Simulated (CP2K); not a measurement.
PtS:

```
Pt S
1.0
     3.77249    0.00000    0.00000
     1.88624    3.26707    0.00000
     1.88624    1.08902    3.08022
Pt S
1 1
Cartesian
  3.7725 2.1780 1.5401
  0.0000 0.0000 0.0000
```

The cell comes from a database or a generator and needn't be the stable form of this composition.

Base run:

```yaml
Program: CP2K 2026.2
Functional: LDA
Potentials_or_basis: POTENTIAL_UZH Pt GTH-PBE-q18, S GTH-PBE-q6; TZVP-MOLOPT-PBE-GTH basis
Density_cutoff: 9184 eV
k_mesh: 9 × 9 × 9
Occupations: fermi-dirac, width 0.05 eV
Spin: no spin polarisation
```

Its results: band gap on the k mesh none (metal or under the smearing width); pressure -23.4 GPa.

Problem. The run is repeated on the same cell with these changes: functional from LDA to PBE. What comes out?

Solution. Band gap on the k mesh none (metal or under the smearing width); pressure -16.1 GPa.

PBE binds less tightly than LDA, so the same cell stands under more pressure.

Caveats: the basis of atomic orbitals isn't converged, which shifts pressures, moduli and gaps; the potentials were made for another functional, which shifts forces and pressure (some runs); spin-orbit coupling is left out, which moves the levels of the heavy elements (some runs).

Wall time of the runs with 2 atoms in the input: LDA band structure, 30 s; PBE single point, 31 s. They ran on one thread of Arm Neoverse V1. Launch command of the longer: `OMP_NUM_THREADS=1 cp2k.psmp -i pts_scf.inp -o pts_scf.out`. This isn't a like-for-like benchmark. The hosts were shared with other jobs.
